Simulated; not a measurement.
Start of a relaxation of Zn3CdSe4:

Space group I-42m (No. 121). a = 5.657 Å, b = 5.657 Å, c = 11.313 Å, α = 90.00°, β = 90.00°, γ = 90.00°
| atom | site | symmetry | x | y | z |
| --- | --- | --- | --- | --- | --- |
| Zn | 4d | -4.. | 0.5000 | 0.0000 | 0.2500 |
| Zn | 2b | -42m | 0.5000 | 0.5000 | 0.0000 |
| Cd | 2a | -42m | 0.0000 | 0.0000 | 0.0000 |
| Se | 8i | ..m | 0.7500 | 0.7500 | 0.3750 |

These are results of DFT PBE, scalar-relativistic, plane waves, PAW, not measurements. Cutoff 420 eV, Gaussian smearing, Γ-centred meshes. Cell and atoms relax first on a coarse mesh and then on a converged one. In between, the cell is made exact in the group found at 0.06 Å. The steps can't lower the symmetry of their start. No spin polarisation.

A guess keeps its type if space group and coordination stay and the shape of the cell changes little (axis ratios within about 15 %, angles within 6°); the volume may change.

**Question.** Does it keep its structure type, or change into something else?

**Answer.** It keeps its type. The symmetry stays I-42m (No. 121). The volume per atom grows by 10.3 %, from 22.6 to 25.0 Å³. The shortest distance goes from 2.45 Å (Cd–Se and Zn–Se) to 2.48 Å (Zn–Se). The ratio c/a of the conventional cell changes by a factor of 1.00. Counting neighbours within 15 % of an atom's shortest distance, the start has Cd 4, Se 4, Zn 4 and the end Cd 4, Se 4, Zn 4.

The last run used an 8×8×8 mesh for its 8-atom cell and Gaussian smearing of 0.02 eV. Symmetry constrained the relaxation, so the result can be a saddle point.

Wall time of the runs with 8 atoms in the input, where recorded: PBE single point, 15 s; PBE cell relaxation (2 runs), 82 s to 4.9 min each. They ran on one thread of Arm Neoverse V2. Launch command: `dft run input.yaml --threads 1 --pin off --max-ram 2560MiB --backend cpu --events-out ev --progress --plain --runs-dir out`. Each time covers all that its run computed. The hosts were shared, and the program was a development build.
